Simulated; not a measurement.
Relaxing YAl3

All numbers below come from DFT PBE, scalar-relativistic, plane waves, PAW. Cutoff 420 eV, Γ-centred k mesh, Gaussian smearing, no spin polarisation in the final step.

YAl3 was placed on the A15 structure type (Pm-3n, No. 223), with Y in place of Si, Al in place of Cr, at a guessed volume.

```
CELL_PARAMETERS angstrom
5.41976 0.00000 0.00000
0.00000 5.41976 0.00000
0.00000 0.00000 5.41976
ATOMIC_POSITIONS crystal
Y 0.00000 0.00000 0.00000
Y 0.50000 0.50000 0.50000
Al 0.00000 0.50000 0.25000
Al 0.00000 0.50000 0.75000
Al 0.25000 0.00000 0.50000
Al 0.75000 0.00000 0.50000
Al 0.50000 0.75000 0.00000
Al 0.50000 0.25000 0.00000
```

Steps on the 8×8×8 mesh (8 atoms). 4 of 5 steps are shown, and the free energy counts from the last. Trial steps that were taken back and renewals of the plane-wave basis can be among the rows.

| step | ΔF (meV/atom) | V (Å³/atom) | P (GPa) |
| --- | --- | --- | --- |
| 1 | 11.2 | 19.90 | 3.58 |
| 2 | 6.7 | 21.76 | -2.31 |
| 3 | 0.4 | 20.99 | -0.18 |
| 5 | 0.0 | 20.94 | 0.02 |

A final relaxation ran on a 8×8×8 mesh. The relaxed crystal, Pm-3n (No. 223):

```
Y Al
1.0
     5.51217    0.00000    0.00000
     0.00000    5.51217    0.00000
     0.00000    0.00000    5.51217
Y Al
2 6
Direct
  0.00000 0.00000 0.00000
  0.50000 0.50000 0.50000
  0.00000 0.50000 0.25000
  0.00000 0.50000 0.75000
  0.25000 0.00000 0.50000
  0.75000 0.00000 0.50000
  0.50000 0.75000 0.00000
  0.50000 0.25000 0.00000
```

```yaml
Volume_per_atom: 20.94 Å³
Density: 3.37 g/cm³
Energy_over_the_elements: -0.09 eV/atom
Gap_on_the_8×8×8_mesh: 0 eV (a metal)
```

Energies over the elements count from the elements' standard structures at the same level, with no empirical corrections.

The final run used a 8×8×8 mesh on its 8-atom cell and 0.10 eV smearing. For metals, differences of a few meV/atom aren't resolved.

A later test with randomly moved atoms lowered the energy by 330 meV/atom on a coarse mesh, so it isn't stable against such moves and is likely a saddle point held by symmetry.

Cost: 5 runs of about 3.8 core-minutes in all, on Intel Xeon 6975P-C (Granite Rapids) (shared hosts).